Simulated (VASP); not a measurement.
# Si2Ni in VASP: relaxation of the atoms with PBE

Aim: the relaxation of the atoms of Si2Ni with PBE.

All numbers are computed with VASP 6.6.1; they aren't measurements. Logs are shortened: lines on timing, memory, paths and dates and some standing lists are left out, and cuts for length are marked.

### Step 1. Starting point

The cell holds a slab with vacuum, 6 atoms: a = 3.867 Å, b = 3.867 Å, c = 36.940 Å, α = 90.00°, β = 90.00°, γ = 120.00°.

The cell was built by a generator and needn't be a form met in nature.

### Step 2. Relaxation of the atoms, PBE

The input, INCAR:

```
ALGO = Normal ; DIPOL = 0.5 0.5 0.500
EDIFF = 1E-7 ; EDIFFG = -0.02
ENCUT = 520 ; GGA = PE
IBRION = 2 ; IDIPOL = 3
ISIF = 2 ; ISMEAR = 1
KPAR = 2 ; LASPH = T
LCHARG = F ; LDIPOL = T
LREAL = F ; LWAVE = F
NELM = 120 ; NSW = 90
PREC = Accurate ; SIGMA = 0.1
```

The input, KPOINTS:

```
k-points
0
Gamma
  10 10 1
```

The input, POSCAR:

```
Si2Ni
1.0
    3.8668983000      0.0000000000      0.0000000000
   -1.9334491000      3.3488322000      0.0000000000
    0.0000000000      0.0000000000     36.9399364200
Si Ni
4 2
Direct
    0.0000000000      1.0000000000      0.4368693200
    0.3333330000      0.6666670000      0.4789582600
    0.6666670000      0.3333330000      0.5210444700
    1.0000000000      1.0000000000      0.5631306800
    0.6666670000      0.3333330000      0.4579124200
    0.3333330000      0.6666670000      0.5420848400
```

Potentials or basis: VASP PAW PBE potentials, release 64 (Si, Ni).

The run is started by

```console
$ cat potpaw_PBE.64/Si/POTCAR potpaw_PBE.64/Ni/POTCAR > POTCAR
$ mpirun -np 2 vasp_std > vasp.out
```

OUTCAR:

```text
EDIFF = 1E-7
   EDIFFG = -0.02
   ENCUT = 520
   GGA = PE
   IBRION = 2
   ISIF = 2
   ISMEAR = 1
   LASPH = T
   LREAL = F
   NELM = 120
   NSW = 90
   PREC = Accurate

 ion  position               nearest neighbor table
   1  0.000  0.000  0.437-   5 2.36   5 2.36   5 2.36   2 2.72   2 2.72   2 2.72
   2  0.333  0.667  0.479-   6 2.33   5 2.36   5 2.36   5 2.36   3 2.72   3 2.72   3 2.72   1 2.72
                             1 2.72   1 2.72
   3  0.667  0.333  0.521-   5 2.33   6 2.36   6 2.36   6 2.36   4 2.72   2 2.72   2 2.72   4 2.72
                             4 2.72   2 2.72
   4  0.000  0.000  0.563-   6 2.36   6 2.36   6 2.36   3 2.72   3 2.72   3 2.72
   5  0.667  0.333  0.458-   3 2.33   1 2.36   1 2.36   1 2.36   2 2.36   2 2.36   2 2.36
   6  0.333  0.667  0.542-   2 2.33   3 2.36   3 2.36   3 2.36   4 2.36   4 2.36   4 2.36

  LATTYP: Found a hexagonal cell.
 ALAT       =     3.8668983000
 C/A-ratio  =     9.5528595671

  Lattice vectors:

 A1 = (   3.8668983000,   0.0000000000,   0.0000000000)
 A2 = (  -1.9334491000,   3.3488322000,   0.0000000000)
 A3 = (   0.0000000000,   0.0000000000,  36.9399364200)

Analysis of symmetry for initial positions (statically):
=====================================================================
 Subroutine PRICEL returns:
 Original cell was already a primitive cell.

 Routine SETGRP: Setting up the symmetry group for a
 hexagonal supercell.

 Subroutine GETGRP returns: Found 12 space group operations
 (whereof 12 operations were pure point group operations)
 out of a pool of 24 trial point group operations.

The static configuration has the point symmetry D_3d.

Analysis of symmetry for dynamics (positions and initial velocities):
=====================================================================
 Subroutine PRICEL returns:
 Original cell was already a primitive cell.

 Routine SETGRP: Setting up the symmetry group for a
 hexagonal supercell.

 Subroutine GETGRP returns: Found 12 space group operations
 (whereof 12 operations were pure point group operations)
 out of a pool of 24 trial point group operations.

The dynamic configuration has the point symmetry D_3d.

 Subroutine INISYM returns: Found 12 space group operations
 (whereof 12 operations are pure point group operations),
 and found     1 'primitive' translations

----------------------------------------------------------------------------------------

                                     Primitive cell

  volume of cell :     478.3572

  direct lattice vectors                    reciprocal lattice vectors
     3.866898300  0.000000000  0.000000000     0.258605198  0.149305775  0.000000000
    -1.933449100  3.348832200  0.000000000     0.000000000  0.298611558  0.000000000
     0.000000000  0.000000000 36.939936420     0.000000000  0.000000000  0.027070972

  length of vectors
     3.866898300  3.866898308 36.939936420     0.298611558  0.298611558  0.027070972

  position of ions in fractional coordinates (direct lattice)
     0.000000000  0.000000000  0.436869320
     0.333333000  0.666667000  0.478958260
     0.666667000  0.333333000  0.521044470
     0.000000000  0.000000000  0.563130680
     0.666667000  0.333333000  0.457912420
     0.333333000  0.666667000  0.542084840

  ion indices of the primitive-cell ions
   primitive index   ion index
                 1           1
                 2           2
                 3           3
                 4           4
                 5           5
                 6           6

----------------------------------------------------------------------------------------

 KPOINTS: k-points

Automatic generation of k-mesh.
 Grid dimensions read from file:
 generate k-points for:   10   10    1

 Generating k-lattice:

  Cartesian coordinates                     Fractional coordinates (reciprocal lattice)
     0.025860520  0.014930578  0.000000000     0.100000000 -0.000000000  0.000000000
     0.000000000  0.029861156  0.000000000     0.000000000  0.100000000  0.000000000
     0.000000000  0.000000000  0.027070972     0.000000000  0.000000000  1.000000000

  Length of vectors
     0.029861156  0.029861156  0.027070972

  Shift w.r.t. Gamma in fractional coordinates (k-lattice)
     0.000000000  0.000000000  0.000000000

 Subroutine IBZKPT returns following result:
 ===========================================

 Found     14 irreducible k-points:

 Following reciprocal coordinates:
            Coordinates               Weight
  0.000000  0.000000  0.000000      1.000000
  0.100000  0.000000  0.000000      6.000000
  0.200000  0.000000  0.000000      6.000000
  0.300000  0.000000  0.000000      6.000000
  0.400000  0.000000  0.000000      6.000000
  0.500000  0.000000  0.000000      3.000000
  0.100000  0.100000  0.000000      6.000000
  0.200000  0.100000  0.000000     12.000000
  0.300000  0.100000  0.000000     12.000000
  0.400000  0.100000  0.000000     12.000000
  0.200000  0.200000  0.000000      6.000000
  0.300000  0.200000  0.000000     12.000000
  0.400000  0.200000  0.000000      6.000000
  0.300000  0.300000  0.000000      6.000000
   k-points           NKPTS =     14   k-points in BZ     NKDIM =     14   number of bands    NBANDS=     22
   number of dos      NEDOS =    301   number of ions     NIONS =      6
   total plane-waves  NPLWV = 252000
   dimension x,y,z NGX =    30 NGY =   30 NGZ =  280
   dimension x,y,z NGXF=    60 NGYF=   60 NGZF=  560
   ions per type =               4   2
   NGX,Y,Z   is equivalent  to a cutoff of  12.90, 12.90, 12.60 a.u.
   NGXF,Y,Z  is equivalent  to a cutoff of  25.80, 25.80, 25.20 a.u.
 SYSTEM =  unknown system
   PREC   = accura    normal or accurate (medium, high low for compatibility)
   ISTART =      0    job   : 0-new  1-cont  2-samecut
   ICHARG =      2    charge: 1-file 2-atom 10-const
   ISPIN  =      1    spin polarized calculation?
   LNONCOLLINEAR =      F non collinear calculations
   LSORBIT =      F    spin-orbit coupling
   LASPH  =      T    aspherical Exc in radial PAW
   ENCUT  =  520.0 eV  38.22 Ry    6.18 a.u.   7.19  7.19 68.68*2*pi/ulx,y,z
   NELM   =    120;   NELMIN=  2; NELMDL= -5     # of ELM steps
   EDIFF  = 0.1E-06   stopping-criterion for ELM
   LREAL  =      F    real-space projection
   EDIFFG = -.2E-01   stopping-criterion for IOM
   NSW    =     90    number of steps for IOM
   IBRION =      2    ionic relax: 0-MD 1-quasi-New 2-CG
   NFREE  =      1    steps in history (QN), initial steepest desc. (CG)
   ISIF   =      2    stress and relaxation
   ISYM   =      2    0-nonsym 1-usesym 2-fastsym
   POTIM  = 0.5000    time-step for ionic-motion
   TEBEG  =    0.0;   TEEND  =   0.0 temperature during run
   PSTRESS=    0.0 pullay stress
   NELECT =      36.0000    total number of electrons
   NUPDOWN=      -1.0000    fix difference up-down
   EMIN   =  10.00;   EMAX   =-10.00  energy-range for DOS
   EFERMI =   0.00;   METHOD = LEGACY
   ISMEAR =     1;   SIGMA  =   0.10  broadening in eV -4-tet -1-fermi 0-gaus
   EFERMI_NEDOS =   21; number of points for ismear=-14 and -15
   IALGO  =     38    algorithm
   IMIX   =      4    mixing-type and parameters
     AMIX     =   0.40;   BMIX     =  1.00
     AMIX_MAG =   1.60;   BMIX_MAG =  1.00
  volume/ion in A,a.u.               =      79.73       538.02
  Fermi-wavevector in a.u.,A,eV,Ry     =   0.691181  1.306142  6.499921  0.477731
  Thomas-Fermi vector in A             =   1.772759
   LORBIT       =      0    0 simple, 1 ext, 2 COOP (PROOUT), +10 PAW based schemes
   GGA     = PE    functional components
   LHFCALC =     F    Hartree Fock is set to
   AEXX    =    0.0000 exact exchange contribution
   IVDW    =     0    specifies the selected vdW correction
   LEPSILON=     F    determine dielectric tensor
   LRPA    =     F    only Hartree local field effects (RPA)
 conjugate gradient relaxation of ions
 non-spin polarized calculation
 Methfessel and Paxton  Order N= 1 SIGMA  =   0.10
  energy-cutoff  :      520.00
  volume of cell :      478.36
 maximum number of plane-waves:     12923
 NGX is ok and might be reduce to    30
   NGX = 15   NGY = 15   NGZ =137

 dipolmoment           0.000000      0.000000      0.000001 electrons x Angstroem

--------------------------------------- Ionic step        1  -------------------------------------------

 number of electron      36.0000011 magnetization

 Free energy of the ion-electron system (eV)
  ---------------------------------------------------
  ext. energy  EPLUGINS =         0.00000000
  ---------------------------------------------------
  free energy    TOTEN  =       -32.95440662 eV

  energy without entropy =      -32.95032358  energy(sigma->0) =      -32.95304560

------------------------ aborting loop because EDIFF is reached ----------------------------------------

  FORCE on cell =-STRESS in cart. coord.  units (eV):
  Direction    XX          YY          ZZ          XY          YZ          ZX
  --------------------------------------------------------------------------------------
  -------------------------------------------------------------------------------------
  Total       -3.8387115     -3.8387116     -1.6520103     -0.0000001      0.0000000      0.0000000
  in kB      -12.8571222    -12.8571225     -5.5331323     -0.0000002      0.0000000      0.0000000
  external PRESSURE =     -10.4157923 kB  Pullay stress =       0.0000000 kB
[... 305 lines left out ...]
  energy  without entropy=      -33.0463112207  energy(sigma->0) =      -33.04989113

--------------------------------------- Ionic step        9  -------------------------------------------

 number of electron      35.9999986 magnetization

 dipolmoment           0.000000      0.000000     -0.000033 electrons x Angstroem

 Free energy of the ion-electron system (eV)
  ---------------------------------------------------
  ext. energy  EPLUGINS =         0.00000000
  ---------------------------------------------------
  free energy    TOTEN  =       -33.05244168 eV

  energy without entropy =      -33.04768246  energy(sigma->0) =      -33.05085527

 E-fermi :  -2.1081     XC(G=0):  -2.4226

 val. band max:       -2.1252152198   @ k =   0.2000   0.0000   0.0000
 cond. band min:      -2.0750536376   @ k =   0.4000   0.1000   0.0000
 fundamental gap:      0.0501615821
 Fermi energy:        -2.1081465658

 k-point     1 :       0.0000    0.0000    0.0000
  band No.  band energies     occupation
      1     -14.9739      2.00000
      2     -13.1650      2.00000
      3      -9.4098      2.00000
      4      -6.8151      2.00000
      5      -6.8150      2.00000
      6      -6.6375      2.00000
[... 339 lines left out ...]
     21       0.6875      0.00000
     22       1.3140      0.00000

------------------------ aborting loop because EDIFF is reached ----------------------------------------

 vacuum level on the upper side and lower side of the slab       (xc-potential included)        -0.066        -0.066

  FORCE on cell =-STRESS in cart. coord.  units (eV):
  Direction    XX          YY          ZZ          XY          YZ          ZX
  --------------------------------------------------------------------------------------
  -------------------------------------------------------------------------------------
  Total       -1.9455331     -1.9455332      0.0141653     -0.0000000      0.0000000     -0.0000000
  in kB       -6.5162379     -6.5162380      0.0474443     -0.0000001      0.0000000     -0.0000000
  external PRESSURE =      -4.3283439 kB  Pullay stress =       0.0000000 kB

 VOLUME and BASIS-vectors are now :
 -----------------------------------------------------------------------------
  energy-cutoff  :      520.00
  volume of cell :      478.36
      direct lattice vectors                 reciprocal lattice vectors
     3.866898300  0.000000000  0.000000000     0.258605198  0.149305775  0.000000000
    -1.933449100  3.348832200  0.000000000     0.000000000  0.298611558  0.000000000
     0.000000000  0.000000000 36.939936420     0.000000000  0.000000000  0.027070972
[... 12 lines left out ...]
  FREE ENERGIE OF THE ION-ELECTRON SYSTEM (eV)
  ---------------------------------------------------
  free  energy   TOTEN  =       -33.0524416796 eV

  energy  without entropy=      -33.0476824606  energy(sigma->0) =      -33.05085527

 reached required accuracy - stopping structural energy minimisation

 vacuum level on the upper side and lower side of the slab         2.364         2.364
```

It took 8.1 min on 2 MPI ranks of Intel Xeon 6975P-C (Granite Rapids), shared host; peak memory 0.67 GiB.

What came out:

```yaml
Free_energy: -33.0524 eV
Energy_gained_by_relaxing: 16.3 meV/atom
Ionic_steps: 9
Largest_force_after_relaxing: 0.019 eV/Å
Band_gap_on_the_k_mesh: none (metal or under the smearing width)
```

Forces on the atoms (eV/Å):
```
Si   0.000  0.000  0.014
Si   0.000  0.000 -0.019
Si   0.000  0.000  0.019
Si   0.000  0.000 -0.014
Ni   0.000  0.000 -0.013
Ni   0.000  0.000  0.013
```

The path:
| step | energy change (eV) | largest force (eV/Å) | pressure (GPa) |
| --- | --- | --- | --- |
| 1 | 0.0000 | 0.5453 | -1.04 |
| 2 | -0.0443 | 0.4042 | -0.95 |
| 3 | -0.0776 | 0.2445 | -0.79 |
| 4 | -0.0787 | 0.2741 | -0.75 |
| 5 | -0.0897 | 0.1375 | -0.64 |
| 6 | -0.0954 | 0.0743 | -0.50 |
| 7 | -0.0954 | 0.0717 | -0.49 |
| 8 | -0.0973 | 0.0442 | -0.46 |
| 9 | -0.0980 | 0.0190 | -0.43 |

Final structure:
```yaml
crystal:
  lattice:
    - [3.86690, 0.00000, 0.00000]
    - [-1.93345, 3.34883, 0.00000]
    - [0.00000, 0.00000, 36.93994]
  atoms:
    - { symbol: Si, position: [0.00000, 0.00000, 0.44039] }
    - { symbol: Si, position: [0.33333, 0.66667, 0.47748] }
    - { symbol: Si, position: [0.66667, 0.33333, 0.52252] }
    - { symbol: Si, position: [0.00000, 0.00000, 0.55961] }
    - { symbol: Ni, position: [0.66667, 0.33333, 0.45881] }
    - { symbol: Ni, position: [0.33333, 0.66667, 0.54118] }
```

Levels at points of the mesh, in eV from the Fermi level:
| k point | band 16 | band 17 | band 18 | band 19 | band 20 | band 21 |
| --- | --- | --- | --- | --- | --- | --- |
| (0.00, 0.00, 0.00) | -0.05 | 1.19 | 1.24 | 1.47 | 1.47 | 1.79 |
| (0.50, 0.00, 0.00) | -2.01 | -1.87 | -1.40 | -0.03 | 0.54 | 1.57 |
